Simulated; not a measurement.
Computed with an electronic-structure code, DFT PBE, scalar-relativistic, plane waves, PAW. All cells share a 420 eV cutoff and Γ-centred k meshes spaced about 0.3 Å⁻¹ or finer (0.25 for metals, 2π included). No spin polarisation in the final relaxations.

Temperature and zero-point effects are left out. All come from trial cells, and lower structures may exist.

**Question.** Which of these relaxed structures of Li3ZrO is the lowest in energy?
A.

Space group P-3m1 (No. 164). a = 3.170 Å, b = 3.170 Å, c = 20.348 Å, α = 90.00°, β = 90.00°, γ = 120.00°
```tsv
atom	site	symmetry	x	y	z
Li	2d	3m.	0.6667	0.3333	0.1773
Li	2d	3m.	0.3333	0.6667	0.3211
Li	2d	3m.	0.6667	0.3333	0.4407
Zr	2d	3m.	0.3333	0.6667	0.0618
O	2c	3m.	0.0000	0.0000	0.1299
```

B.

Space group Pmmm (No. 47). a = 4.080 Å, b = 4.215 Å, c = 4.557 Å, α = 90.00°, β = 90.00°, γ = 90.00°
| atom | site | symmetry | x | y | z |
| --- | --- | --- | --- | --- | --- |
| Li | 1c | mmm | 0.0000 | 0.0000 | 0.5000 |
| Li | 1e | mmm | 0.0000 | 0.5000 | 0.0000 |
| Li | 1b | mmm | 0.5000 | 0.0000 | 0.0000 |
| Zr | 1h | mmm | 0.5000 | 0.5000 | 0.5000 |
| O | 1d | mmm | 0.5000 | 0.0000 | 0.5000 |

C.

Space group P4/nmm:1 (No. 129). a = 3.227 Å, b = 3.227 Å, c = 15.063 Å, α = 90.00°, β = 90.00°, γ = 90.00°
```tsv
atom	site	symmetry	x	y	z
Li	2b	-4m2	0.5000	0.5000	0.5000
Li	2c	4mm	0.5000	0.0000	0.2149
Li	2c	4mm	0.5000	0.0000	0.6644
Zr	2c	4mm	0.5000	0.0000	0.9268
O	2c	4mm	0.5000	0.0000	0.0851
```

**Answer.** A. It has space group P-3m1 (No. 164); the next, C, with space group P4/nmm (No. 129), lies 196 meV/atom higher. Counting Li or Zr atoms around O (for each partner element, those within 1.25 times its shortest distance or 1.15 times the sum of covalent radii, where it is the nearest in units of that sum or under 1.3), the lowest and the next both have O 6.

With atoms moved at random, P-3m1 came back. Without a clear test, and held by symmetry: P4/nmm and Pmmm. Some candidate types were left out of the draw beforehand, so a known form may be missing.

Run times: 6 of the runs behind this (PBE cell relaxation; inputs of 5 to 10 atoms) took 1.9 to 8.7 min of wall time each (median 3.3 min), on one thread of Intel Xeon at 2.5 GHz (Skylake/Cascade Lake). Launch command: `dft run input.yaml --threads 1 --pin off --max-ram 2560MiB --backend cpu --events-out ev --progress --plain --runs-dir out`. The hosts were shared, and the program was a development build.
